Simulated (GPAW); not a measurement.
NbW:

```
Nb W
1.0
     0.00000    2.67934    2.67934
     2.67934    0.00000    2.67934
     2.67934    2.67934    0.00000
Nb W
1 1
Direct
  0.00000 0.00000 0.00000
  0.50000 0.50000 0.50000
```

The cell was built by a generator and needn't be a form met in nature.

```yaml
Program: GPAW 26.7.0
Task: relaxation of cell and atoms
Functional: SCAN
Potentials_or_basis: GPAW PAW data sets (gpaw-data 1.2.1)
Cutoff: 600 eV
Basis: pw
k_mesh: 6 × 6 × 6
Occupations: fermi-dirac, width 0.05 eV
Spin: no spin polarisation
```

At the start: pressure -4.6 GPa; volume 19.23 Å³/atom.

**Question.** Where does the relaxation end?

**Answer.** Over 3 steps the energy falls by 7.0 meV/atom and the volume is 18.70 Å³/atom (-2.8 %); space group Fm-3m (No. 225, to 0.05 Å).

The path:
| step | energy change (eV) | largest force (eV/Å) | pressure (GPa) | volume (Å³) |
| --- | --- | --- | --- | --- |
| 1 | 0.0000 | 0.0000 | -4.60 | 38.47 |
| 2 | -0.0097 | 0.0000 | -2.69 | 38.02 |
| 3 | -0.0140 | 0.0000 | 0.04 | 37.41 |

Final structure:
```
Nb W
1.0
     0.00000    2.65443    2.65443
     2.65443    0.00000    2.65443
     2.65443    2.65443    0.00000
Nb W
1 1
Direct
  0.00000 0.00000 0.00000
  0.50000 0.50000 0.50000
```

Caveat: the real-space grid changes only in steps as the cell moves; the PAW data sets were made with another functional, which shifts forces and pressure a little.

Cost: the SCAN cell relaxation behind this (2 atoms in its input) took 2.5 min of wall time on one thread of Arm Neoverse V2. The host was shared with other jobs.
